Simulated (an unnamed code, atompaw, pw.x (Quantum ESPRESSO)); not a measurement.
**Zr (Z = 40): does the PAW (atompaw) potential hold in the solid?**

- Element: Zr (Z = 40)
- Generator: atompaw 4.2.0.5
- Type: PAW
- Functional: PBEsol
- Relativity: scalar-relativistic
- Frozen core: [Ar] 3d10 4s2
- Valence charge: 10
- Reference configuration: 4p6 4d2 5s2 5p0
- Partial waves: 5s (bound): rc 3.00 bohr; 5s channel at 0.95 Ry: rc 3.00 bohr; 4p (bound): rc 2.40 bohr; 5p (bound, empty): rc 3.00 bohr; 4d (bound): rc 2.00 bohr; 4d channel at 0.05 Ry: rc 2.00 bohr
- Local potential: bessel scheme, radius 2.30 bohr
- Core correction: smooth core density matched at 2.35 bohr
- Augmentation charge: besselshape compensation charge, radius 2.70 bohr; PAW radius 3.00 bohr; waves and projectors: custom rrkj vanderbiltortho

Crystal test: fcc Zr in pw.x 7.5, no spin, 13³ k-points, Fermi–Dirac smearing 0.01 Ry, cutoffs 40/400 Ry. The lattice is a test structure that the element need not adopt, and mesh and smearing are coarse.

pw.x input:

```
&control
  calculation='scf', prefix='x', pseudo_dir='./', outdir='./tmp', tstress=.true., disk_io='none'
/
&system
  ibrav=0, nat=1, ntyp=1, ecutwfc=40, ecutrho=400, nbnd=12,
  occupations='smearing', smearing='fd', degauss=0.01
/
&electrons
  conv_thr=1e-09, mixing_beta=0.4, electron_maxstep=70
/
ATOMIC_SPECIES
Zr 1.0 Zr.UPF
CELL_PARAMETERS angstrom
  0.00000000 2.23307465 2.23307465
  2.23307465 0.00000000 2.23307465
  2.23307465 2.23307465 0.00000000
ATOMIC_POSITIONS crystal
Zr 0.0000 0.0000 0.0000
K_POINTS automatic
13 13 13 0 0 0
```

```bash
pw.x < Zr.scf.in > Zr.scf.out
```

Q: How does the run end?

A: It converges; the pressure is 1.20 GPa against 0.28 GPa from all-electron LAPW.  The log shows:

```
     lattice parameter (alat)  =       5.9678  a.u.
     unit-cell volume          =     150.2922 (a.u.)^3
     number of electrons       =        10.00
     number of Kohn-Sham states=           12
     kinetic-energy cutoff     =      40.0000  Ry
     charge density cutoff     =     400.0000  Ry
     scf convergence threshold =      1.0E-09
     Exchange-correlation= SLA PW PSX PSC
     number of k points=    84  Fermi-Dirac smearing, width (Ry)=  0.0100
     iteration #  1     ecut=    40.00 Ry     beta= 0.40
     total energy              =    -273.04867787 Ry
     estimated scf accuracy    <       0.01320013 Ry
     iteration #  2     ecut=    40.00 Ry     beta= 0.40
     total energy              =    -273.04691581 Ry
     estimated scf accuracy    <       0.00238041 Ry
     iteration #  3     ecut=    40.00 Ry     beta= 0.40
     total energy              =    -273.04706914 Ry
     estimated scf accuracy    <       0.00004129 Ry
     iteration #  4     ecut=    40.00 Ry     beta= 0.40
     total energy              =    -273.04708972 Ry
     estimated scf accuracy    <       0.00000140 Ry
     iteration #  5     ecut=    40.00 Ry     beta= 0.40
     total energy              =    -273.04709064 Ry
     estimated scf accuracy    <       0.00000061 Ry
     iteration #  6     ecut=    40.00 Ry     beta= 0.40
     the Fermi energy is    13.8268 ev
!    total energy              =    -273.04709073 Ry
     estimated scf accuracy    <          3.8E-10 Ry
     smearing contrib. (-TS)   =      -0.00643156 Ry
     The total energy is F=E-TS. E is the sum of the following terms:
     one-electron contribution =      -2.08436430 Ry
     hartree contribution      =       5.97300263 Ry
     xc contribution           =      -9.10797619 Ry
     ewald contribution        =     -54.32430404 Ry
     one-center paw contrib.   =    -213.49701727 Ry
     convergence has been achieved in   6 iterations
          total   stress  (Ry/bohr**3)                   (kbar)     P=       12.00
     Message from routine punch:
     Nothing written, as per user request (disk_io='none')
```

Cost: one of the runs behind this, made with atompaw, took 5.5 s of wall time on one thread of Intel Xeon Platinum 8488C. Command: `atompaw < Zr.input > Zr.log`. The host was shared with other jobs.
